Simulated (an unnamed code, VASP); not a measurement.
# Cr in VASP and in the unnamed code

File INCAR:

```
SYSTEM = Cr
AGGAC = 1.0 ; AGGAX = 1.0
ALDAC = 0.0 ; ALDAX = 1.0
ALGO = Normal ; EDIFF = 1E-6
ENCUT = 520 ; GGA = B5
ISIF = 2 ; ISMEAR = -1
LASPH = .True. ; LCHARG = .True.
LELF = .True. ; LREAL = .False.
LVHAR = .True. ; LWAVE = .False.
NBANDS = 19 ; NELM = 60
PREC = Accurate ; SIGMA = 0.1
```

KPOINTS

```
k-points
0
Gamma
  12 12 12
  0 0 0
```

POSCAR

```
Cr
1.0
    0.0000000000      2.6881953909      2.6881953909
    2.6881953909      0.0000000000      2.6881953909
    2.6881953909      2.6881953909      0.0000000000
Cr
2
Direct
    0.1250000000      0.1250000000      0.1250000000
    0.8750000000      0.8750000000      0.8750000000
```

Input for the unnamed code:

```yaml
crystal:
  lattice:
    - [0.0, 2.6881953909, 2.6881953909]
    - [2.6881953909, 0.0, 2.6881953909]
    - [2.6881953909, 2.6881953909, 0.0]
  atoms:
    - { symbol: Cr, position: [0.125, 0.125, 0.125] }
    - { symbol: Cr, position: [0.875, 0.875, 0.875] }
hamiltonian:
  xc: blyp
  pseudopotentials:
    kind: paw
    paw:
      Cr: "pseudopotentials/Cr.paw"
basis:
  ecutwfc: 420
  fft_grid_basis: typed
kpoints:
  mp_grid: { grid: [12, 12, 12], shift: [0, 0, 0] }
magnetization:
  spin_polarized: false
scf:
  occupations: { method: fermi_dirac, width: 0.1 }
  lower_state_search: "off"
output:
  stress: true
  write_density: true
  write_potential: true
  elf: true
  volumetric_format: npy
```

Alike in both runs: task single point; functional BLYP; k mesh 12 × 12 × 12; occupations fermi-dirac, width 0.1 eV; no spin polarisation.

|  | VASP | unnamed code |
| --- | --- | --- |
| version | VASP 6.6.1 | unnamed code |
| potentials or method | VASP PAW PBE potentials, release 64 (Cr_pv) | plane waves (420 eV) with PAW, scalar-relativistic |
| plane-wave cutoff (eV) | 520 | 420 |
| valence electrons in the cell | 24 | 28 |

```csv
,VASP,unnamed code,unnamed code less VASP
pressure (GPa),-8.3,-8.3,-0.03
```

With one functional, cell and mesh, what is left measures potentials, basis and numerics. The two sets of potentials don't hold the same shells in valence.

Caveats: the PAW data sets were made with another functional, which shifts forces and pressure a little (VASP); the run has no spin polarisation. Spin polarisation is off, so any magnetic state and its effect on volume and gap are missing.

Time and hardware:

- unnamed code: 1 s of wall time on 2 threads of an Intel Xeon 6975P-C (Granite Rapids), started by `dft run input.yaml --threads 2 --pin off --max-ram 5120MiB --backend cpu --events-out ev --progress --plain --runs-dir out`.

Each run was timed once on a shared host, so it is rough. A run may also have computed things that aren't shown. The unnamed code was a development build.
